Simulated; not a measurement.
Theory: DFT PBE, scalar-relativistic, plane waves, PAW. Settings: cutoff 420 eV, Γ-centred meshes spaced at most about 0.3 Å⁻¹, and about 0.25 Å⁻¹ or finer for metals (2π included), Gaussian smearing. Collinear spin in cells that started with moments and kept them past the coarse steps, no spin elsewhere.

These are static total energies at zero pressure. All come from trial cells, and lower structures may exist.

Question: Order these relaxed structures of Mg5NiS6 by energy, lowest first, with the energy over the lowest of them.
A.

```xyz
12
Lattice="3.6573 0.0000 0.0000 0.0000 3.6573 0.0000 0.0000 0.0000 15.3486" Properties=species:S:1:pos:R:3 pbc="T T T"
Mg    0.0000    0.0000   10.1196
Mg    1.8287    1.8287   12.7034
Mg    0.0000    0.0000    0.0000
Mg    1.8287    1.8287    2.6452
Mg    0.0000    0.0000    5.2289
Ni    1.8287    1.8287    7.6743
S     0.0000    0.0000   12.7229
S     1.8287    1.8287    0.0000
S     0.0000    0.0000    2.6257
S     1.8287    1.8287    5.3204
S     0.0000    0.0000    7.6743
S     1.8287    1.8287   10.0282
```

B.

```xyz
12
Lattice="6.2862 0.0000 0.0000 -3.1431 5.4440 0.0000 0.0000 0.0000 6.0841" Properties=species:S:1:pos:R:3 pbc="T T T"
Mg    0.0000    3.6294    0.0000
Mg    0.0000    0.0000    0.0000
Mg    3.1431    1.8147    0.0000
Mg    0.0000    3.6294    3.0421
Mg    3.1431    1.8147    3.0421
Ni    0.0000    0.0000    3.0421
S     2.0517    0.0000    1.5615
S    -1.0259    1.7768    1.5615
S     2.1173    3.6672    1.5615
S     4.2345    0.0000    4.5227
S     1.0259    1.7768    4.5227
S    -2.1173    3.6672    4.5227
```

Answer: A (0 meV/atom), B (22 meV/atom). Forms: A Mg and Ni ordered on rock salt sites, P4/mmm, no spin; B Mg and Ni ordered on nickel arsenide sites, P-31m, moments up to 1.3 μB. Counting S atoms around Mg and Ni (those within 1.25 times the shortest such distance or 1.15 times the sum of covalent radii; a plus sign parts nearer from farther groups): A has Mg 6, Ni 2+4; B has Mg 6, Ni 6.

No Hubbard U is applied to the 3d shell of Ni. The magnetic state reached may not be the lowest. Trial moments died out on the coarse mesh in P4/mmm; another magnetic start might hold. Some structure types and database cells were kept out of the candidates from the start, so a known form may be missing.

Wall times with 12 atoms in the input, where recorded: PBE single point, 19 s; PBE cell relaxation (2 runs), 2.7 to 3.6 min each. They ran on one thread of Arm Neoverse V2. Launch command: `dft run input.yaml --threads 1 --pin off --max-ram 2560MiB --backend cpu --events-out ev --progress --plain --runs-dir out`. Each time covers all that its run computed. The hosts were shared with other jobs. The program was a development build.
